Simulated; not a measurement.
AgF in the NiAs structure, relaxed with r2SCAN. Space group P6_3/mmc (No. 194), hexagonal; conventional cell a = 3.161 Å, c = 6.632 Å, 14.35 Å³ an atom. Around Ag lie 6 F at 2.47 Å; around F lie 6 Ag at 2.47 Å.

```cif
data_structure
_symmetry_space_group_name_H-M 'P6_3/mmc'
_symmetry_Int_Tables_number 194
_cell_length_a 3.1613
_cell_length_b 3.1613
_cell_length_c 6.6320
_cell_angle_alpha 90.000
_cell_angle_beta 90.000
_cell_angle_gamma 120.000
_cell_volume 57.40
loop_
_atom_site_label
_atom_site_type_symbol
_atom_site_symmetry_multiplicity
_atom_site_Wyckoff_symbol
_atom_site_fract_x
_atom_site_fract_y
_atom_site_fract_z
_atom_site_occupancy
Ag1 Ag 2 a 0.00000 0.00000 0.00000 1
F1 F 2 c 0.33333 0.66667 0.25000 1
```

The questions ask for values computed with a PAW code on this geometry. Note: simulated data, non-magnetic, for a generated structure that need not be the stable one.

Given (12×12×4 mesh): With PBE the bands overlap by 0.45 eV (counted from 1, band 26 peaks at H and band 27 bottoms out at Γ): no gap.

Problem. Estimate the gap with LDA on 12×12×4.

Solution. LDA gives no gap: the lowest nominally empty band dips 0.45 eV below the top of the last filled one (its bottom at Γ, the top at H), so the cell is a metal or semimetal at this level.

Problem. Estimate the gap with PBE+SOC on 12×12×4.

Solution. With PBE+SOC the bands overlap by 0.47 eV (counted from 1, band 52 peaks at H and band 53 bottoms out at Γ): no gap.

Problem. How does the gap change from PBE to HSE06 (6×6×4)?

Solution. The HSE06 gap is indirect, 1.29 eV (M to Γ), below the direct gap of 1.82 eV at Γ.

Only the levels marked +SOC include spin-orbit coupling.

The meshes of the hybrids are coarse, so their gaps aren't converged to the digits shown.

Timing: 6 timed runs behind this (inputs of 4 atoms) took 6.7 s to 3.1 min of wall time each (median 76 s), on 2 threads of Intel Xeon at 2.5 GHz (Skylake/Cascade Lake). For example: LDA single point, 6.7 s; PBE band structure, 9.3 s; PBE relaxation, 1.8 min; r2SCAN relaxation, 2 min; HSE06 single point, 3.1 min. The times give a sense of scale, and aren't a controlled comparison. The hosts were shared with other jobs. The program was a development build.
